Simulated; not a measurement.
A plane-wave DFT run (scalar-relativistic PAW potentials unless the input names others): input and command.

```yaml
crystal:
  lattice:
    - [0.0, 3.0204, 3.0204]
    - [3.0204, 0.0, 3.0204]
    - [3.0204, 3.0204, 0.0]
  atoms:
    - { symbol: Xx, position: [0.0, 0.0, 0.0] }
    - { symbol: I, position: [0.5, 0.5, 0.5] }
basis:
  ecutwfc: 420
kpoints:
  mp_grid: { grid: [8, 8, 8] }
hamiltonian:
  xc: pbe
scf:
  occupations: { method: gaussian, width: 0.02 }
  max_iter: 80
output:
  forces: true
  eigenvalues: true
  stress: true
```

```bash
dft run input.yaml --threads 1 --pin off --max-ram 1228MiB --backend cpu --events-out ev --progress --plain --runs-dir out
```

**Question.** Will this input run?

**Answer.** The program refuses it, because of an unknown element (crystal.atoms[0].symbol: "Ag" → "Xx"). With the sound run's settings it is accepted.

Abridged log:
```
Error: YAML parse error: error: line 7 column 17: `Xx` is not an element symbol (H … Og, case-exact)
 --> <input>:7:17
  |
5 |     - [3.0204, 3.0204, 0.0]
6 |   atoms:
7 |     - { symbol: Xx, position: [0.0, 0.0, 0.0] }
  |                 ^ `Xx` is not an element symbol (H … Og, case-exact)
8 |     - { symbol: I, position: [0.5, 0.5, 0.5] }
9 | basis:
  |
```